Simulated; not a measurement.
The guess for Mg₂Ge was made by a generator: species swapped into a database cell of Mn2Ge (P6_3/mmc, No. 194), with Mg on the Mn sites. Its size is a rough estimate.

```
CELL_PARAMETERS angstrom
4.42557 0.00000 0.00000
-2.21279 3.83266 0.00000
0.00000 0.00000 5.39726
ATOMIC_POSITIONS crystal
Mg 0.00000 0.00000 0.50000
Mg 0.00000 0.00000 0.00000
Mg 0.66667 0.33333 0.25000
Mg 0.33333 0.66667 0.75000
Ge 0.66667 0.33333 0.75000
Ge 0.33333 0.66667 0.25000
```

All numbers below come from DFT PBE, scalar-relativistic, plane waves, PAW. Cutoff 420 eV, Gaussian smearing, Γ-centred meshes. Cell and atoms relax first on a coarse mesh, the cell is then made exact in the group found at 0.06 to 0.08 Å, and last on a converged mesh; the steps can't lower the symmetry of their start. No spin polarisation.

A guess keeps its type if space group and coordination stay and the shape of the cell changes little (axis ratios within about 15 %, angles within 6°); the volume may change.

Task: Will the relaxed cell still be of the starting type?

Result: It keeps its type. The symmetry stays P6_3/mmc (No. 194). The end has the Ni2In type. The volume per atom grows by 30.2 %, from 15.3 to 19.9 Å³. The shortest distance goes from 2.56 Å (Mg–Ge) to 2.72 Å (Mg–Ge). The ratio c/a of the conventional cell changes by a factor of 1.07. Counting neighbours within 15 % of an atom's shortest distance, the start has Ge 11, Mg 11/14 and the end Ge 11, Mg 11/14.

The zero of energy is the elements' standard structures at the same level; no fitted shifts are applied.

Task: At what energy does it end?

Result: −0.12 eV/atom.

The last run used a 6×6×6 mesh for its 6-atom cell and Gaussian smearing of 0.10 eV. Symmetry constrained the relaxation, so the result can be a saddle point. Another cell of the same search, in Fm-3m, lies 154 meV/atom lower, so this cell isn't the stable form at this level.

In counts of neighbours, a slash parts the counts of unlike sites.

Cost: 3 of the runs behind this (PBE cell relaxation; inputs of 3 to 6 atoms) took 21 to 82 s of wall time each, on one thread of Intel Xeon at 2.5 GHz (Skylake/Cascade Lake). Launch command: `dft run input.yaml --threads 1 --pin off --max-ram 2560MiB --backend cpu --events-out ev --progress --plain --runs-dir out`. The hosts were shared, so the times are rough. The program was a development build.
